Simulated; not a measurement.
A Ga vacancy next to a N vacancy in wurtzite GaN, 94 atoms, charge +1

All numbers come from an electronic-structure code (PAW, plane waves, no spin–orbit coupling) at the single k point (¼, ¼, ¼) without its symmetry partners. The atoms were relaxed with PBEsol in a fixed cell; other functionals are single points on those atoms unless said otherwise. The valence top and gap of the host come from its small cell on a dense mesh, with the band extrema sought between the mesh points, lined up by the mean potential, PBEsol gap 1.87 eV, r²SCAN gap 2.35 eV. The charge correction uses an assumed dielectric constant of 9.5.

Cell: a = 9.548 Å, b = 11.025 Å, c = 10.371 Å, α = 90.00°, β = 90.00°, γ = 90.00°.

Nearest atoms after relaxation, from the placed atom (for vacancies from the middle of the vacant sites): Ga at 2.55 Å, Ga at 2.55 Å, Ga at 2.56 Å, N at 2.59 Å, N at 2.59 Å, N at 2.60 Å, N at 3.32 Å, Ga at 3.32 Å.

Chemical potentials μ are those of reference phases of the elements at zero temperature by the same functional (the usual solids, diamond for C, grey Sn, and the molecules H2, N2, O2, F2, Cl2, Br2 and S8).

```csv
functional,E(defect) − E(host) − Σ nμ + q·E_VBM (eV),monopole (eV),alignment (eV),formation energy at E_F = VBM (eV),moment (μB),"wall time, shared host"
PBEsol,7.85,0.21,-0.36,7.70,2.9,5.5 s on NVIDIA GB200 (relaxation)
r²SCAN,7.86,0.21,-0.35,7.72,3.0,7.9 s on NVIDIA GB200
```

r²SCAN one-electron levels near the gap (the ten most localised at most), from the host's valence top, not corrected for the charge's images:

| level (eV) | spin | filling | atoms sharing it | element of the atom with most weight |
| --- | --- | --- | --- | --- |
| -0.26 | up | 1.00 | 57.0 | spread |
| -0.26 | down | 1.00 | 57.8 | spread |
| -0.19 | down | 1.00 | 50.7 | spread |
| -0.15 | up | 1.00 | 48.6 | spread |
| 0.07 | down | 1.00 | 8.9 | N |
| 0.27 | up | 1.00 | 12.5 | Ga |
| 0.84 | down | 0.00 | 5.8 | N |
| 1.06 | down | 0.00 | 6.0 | N |
| 1.28 | down | 0.00 | 11.2 | Ga |

PBEsol tends to spread a hole over several anions where a hybrid would trap it on one, and single points on PBEsol atoms lack that distortion.

All elements are taken at their own reference at once; growth conditions shift these energies, within the limits that competing phases set.

One k point and a cell of this size can leave errors of several tenths of an eV in such numbers.

The moment close to three unpaired electrons is the striking result. The missing pair leaves three N and three Ga dangling bonds, which hold five electrons in this charge state. Since N is the more electronegative, simple counting puts all five in the N orbitals, leaving one hole and a doublet. The r²SCAN levels instead suggest two N-derived holes and one electron in a Ga-derived orbital, all with parallel spin. Exchange splitting favours this arrangement, but a gap that is too small probably helps by bringing the Ga orbitals too close to the N ones. The quartet may also be a metastable solution, so it shouldn't be taken as the ground state without a competing doublet.

The formation energies, 7.70 and 7.72 eV, reflect the cost of breaking many strong, polar bonds. Because the defect removes equal numbers of Ga and N atoms, its energy in equilibrium with GaN is the same under Ga-rich and N-rich conditions. Whether the two vacancies bind each other remains open without the isolated vacancies.
